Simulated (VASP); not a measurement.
# In: band structure

In, I4/mmm (no. 139), 1 atom in the cell. PBEsol; PAW potentials In_d (PBE set).

What the run is for: bands; Route: KPOINTS_OPT.

## Input

INCAR:
```
SYSTEM = In
GGA      = PS             ! functional
ISMEAR   = 1              ! smearing method
SIGMA    = 0.05           ! smearing width, eV
LWAVE    = .FALSE.        ! write WAVECAR
LCHARG   = .FALSE.        ! write CHGCAR
NBANDS   = 31             ! bands
PREC     = Accurate       ! precision mode
LASPH    = .TRUE.         ! aspherical terms in the spheres
LREAL    = .FALSE.        ! projectors in reciprocal space
ALGO     = Normal         ! electronic algorithm
EDIFF    = 1E-7           ! SCF threshold, eV
NELM     = 120            ! most SCF steps
GGA_COMPAT= .FALSE.      
ENCUT    = 480            ! plane-wave cutoff, eV
```

KPOINTS:
```
Automatic mesh
0
Gamma
  19 19 19
  0 0 0
```

KPOINTS_OPT:
```
path GXYSGZS1NPY1Z,XP
12
line-mode
reciprocal
 0.0000000000  0.0000000000  0.0000000000  G
 0.0000000000  0.0000000000  0.5000000000  X

 0.0000000000  0.0000000000  0.5000000000  X
-0.2158906645  0.2158906645  0.5000000000  Y

-0.2158906645  0.2158906645  0.5000000000  Y
-0.3579453323  0.3579453323  0.3579453323  S

-0.3579453323  0.3579453323  0.3579453323  S
 0.0000000000  0.0000000000  0.0000000000  G

 0.0000000000  0.0000000000  0.0000000000  G
 0.5000000000  0.5000000000 -0.5000000000  Z

 0.5000000000  0.5000000000 -0.5000000000  Z
 0.3579453323  0.6420546677 -0.3579453323  S1

 0.3579453323  0.6420546677 -0.3579453323  S1
 0.0000000000  0.5000000000  0.0000000000  N

 0.0000000000  0.5000000000  0.0000000000  N
 0.2500000000  0.2500000000  0.2500000000  P

 0.2500000000  0.2500000000  0.2500000000  P
 0.5000000000  0.5000000000 -0.2158906645  Y1

 0.5000000000  0.5000000000 -0.2158906645  Y1
 0.5000000000  0.5000000000 -0.5000000000  Z

 0.0000000000  0.0000000000  0.5000000000  X
 0.2500000000  0.2500000000  0.2500000000  P
```

POSCAR:
```
In
1.0
   -1.6254700000      1.6254700000      2.4737000000
    1.6254700000     -1.6254700000      2.4737000000
    1.6254700000      1.6254700000     -2.4737000000
In
1
Direct
    0.0000000000      0.0000000000      0.0000000000
```

Commands:
```
cat potpaw_PBE.64/In_d/POTCAR > POTCAR
mpirun -np 1 vasp_std > vasp.out
```

## Result

- Smallest gap over path and mesh (eV): 0.000
- Fermi level (eV): 7.330

VASP 6.6.1 took 183 s on 1 core (Intel Xeon Platinum 8259CL @ 2.50GHz (Skylake/Cascade Lake)), a shared host.
